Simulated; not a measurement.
A plane-wave DFT run (scalar-relativistic PAW potentials unless the input names others): input and command.

```yaml
crystal:
  lattice:
    - [0.0, 2.6554337207, 2.6554337207]
    - [2.6554337207, 0.0, 2.6554337207]
    - [2.6554337207, 2.6554337207, 0.0]
  atoms:
    - { symbol: Al, position: [0.0, 0.0, 0.0] }
    - { symbol: Ni, position: [0.25, 0.25, 0.25] }
basis:
  ecutwfc: 500
  ecutrho_ratio: 2
kpoints:
  mp_grid: { grid: [18, 18, 18] }
hamiltonian:
  xc: r2scan
scf:
  occupations: { method: gaussian, width: 0.1 }
  max_iter: 75
output:
  forces: true
  eigenvalues: true
  stress: true
```

```bash
dft run input.yaml --threads 1 --pin off --max-ram 3072MiB --backend cpu --events-out ev --progress --plain --runs-dir out
```

Abridged log:
```
Warning: basis.ecutrho_ratio = 2 (ecutrho = 1000 eV) is below the records' recommended 2000 eV
Basis set: ecut = 500 eV, 941 PW (Γ), exchange–correlation on 96×96×96 points (64 copies of the dense FFT grid, shifted against one another)
Bands: 15, of which v1, the nominal top of the filled ones, is band 11 counted from 1 (10 counted from 0)
Symmetry: 24 space group operations
k-points: 195 of 5832 (time reversal used)
SCF iter   1: F=—  HF=-6384.474588 eV  |F-HF|=—  |Δ(HF+E_count)|=         —  Δρ=3.25e-2  dr2=3.16e-1  dr2_τ=6.29e-2  ethr=1.77e-3  ⟨swp⟩=5.2  Hψ=15217  notcnv=0
SCF iter   2: F=—  HF=-6384.569443 eV  |F-HF|=—  |Δ(HF+E_count)|=   9.49e-2  Δρ=4.44e-2  dr2=4.47e-1  dr2_τ=3.45e-3  ethr=1.50e-3  ⟨swp⟩=2.8  Hψ=6669  notcnv=0  defer=83
SCF iter   3: F=—  HF=-6384.517265 eV  |F-HF|=—  |Δ(HF+E_count)|=   5.22e-2  Δρ=6.59e-3  dr2=6.08e-3  dr2_τ=1.85e-5  ethr=1.50e-3  ⟨swp⟩=2.8  Hψ=4550  notcnv=0  defer=83
SCF iter   4: F=—  HF=-6384.515307 eV  |F-HF|=—  |Δ(HF+E_count)|=   1.96e-3  Δρ=6.60e-3  dr2=1.01e-2  dr2_τ=5.80e-5  ethr=2.90e-5  ⟨swp⟩=2.5  Hψ=6715  notcnv=0  defer=81
SCF iter   5: F=—  HF=-6384.515028 eV  |F-HF|=—  |Δ(HF+E_count)|=   2.79e-4  Δρ=1.65e-3  dr2=8.85e-4  dr2_τ=5.58e-6  ethr=2.90e-5  ⟨swp⟩=2.1  Hψ=4222  notcnv=0  defer=81
SCF iter   6: F=—  HF=-6384.514988 eV  |F-HF|=—  |Δ(HF+E_count)|=   3.98e-5  Δρ=9.71e-4  dr2=2.65e-4  dr2_τ=1.04e-6  ethr=4.21e-6  ⟨swp⟩=1.0  Hψ=2876  notcnv=0  defer=81
SCF iter   7: F=—  HF=-6384.514973 eV  |F-HF|=—  |Δ(HF+E_count)|=   1.54e-5  Δρ=1.46e-4  dr2=6.54e-6  dr2_τ=8.39e-9  ethr=1.26e-6  ⟨swp⟩=1.0  Hψ=2846  notcnv=0  defer=81
SCF iter   8: F=—  HF=-6384.514970 eV  |F-HF|=—  |Δ(HF+E_count)|=   2.99e-6  Δρ=3.70e-5  dr2=4.17e-7  dr2_τ=1.72e-9  ethr=3.11e-8  ⟨swp⟩=2.3  Hψ=4359  notcnv=0  defer=81
SCF iter   9: F=-6384.514970 eV  HF=-6384.514970 eV  |F-HF|=1.90e-8  |Δ(HF+E_count)|=   3.35e-8  Δρ=1.05e-5  dr2=2.97e-8  dr2_τ=1.81e-10  ethr=4.76e-10  ⟨swp⟩=6.7  Hψ=13338  notcnv=0
SCF 1 converged in 9 iterations: F = -6384.514970 eV  dr2 = 2.97e-8
SCF converged after 9 iterations
Free energy (F): -6384.514970 eV
Harris-Foulkes:  -6384.514970 eV  (|F-HF|=1.90e-8)
Internal energy: -6384.511562 eV  (E = F + TS)
E sigma→0 (E₀):  -6384.513266 eV
Entropy (-TS):   -0.003407 eV (-1.704 meV/atom)
Fermi energy:    7.019417 eV
--- Forces (eV/Å), atoms counted from 1 ---
  atom   1  Al     0.00000000     0.00000000     0.00000000
  atom   2  Ni     0.00000000     0.00000000     0.00000000
--- Stress (GPa, compression-positive) ---
        0.012113       0.000000       0.000000
        0.000000       0.012113       0.000000
        0.000000       0.000000       0.012113
  P = ⅓ Tr σ = 0.0121 GPa (0.121 kbar)
settings of this run that can trade accuracy for cost: basis.ecutrho_ratio < 4. Do not mix this run's numbers with those of runs without the same settings; the input reference describes each key
```

One setting here is unusual or wrong in general: a density cutoff too low for products of the waves, which reach up to 4 times the waves' cutoff (basis.ecutrho_ratio: not typed → 2). For this cell it did little harm to the result: the run converged in 9 SCF iterations with an energy at zero smearing 0.40 meV/atom below the reference's, pressure 0.01 GPa, largest force 0.000 eV/Å, no gap on the mesh. A reference run on usual settings, whose relaxation ended at this geometry, converged, and the end of its own relaxation has pressure -0.02 GPa, largest force 0.000 eV/Å, no gap on the mesh.

Time: 24 s on 1 thread of Arm Neoverse V2, with other jobs on the host, peak memory 0.47 GiB.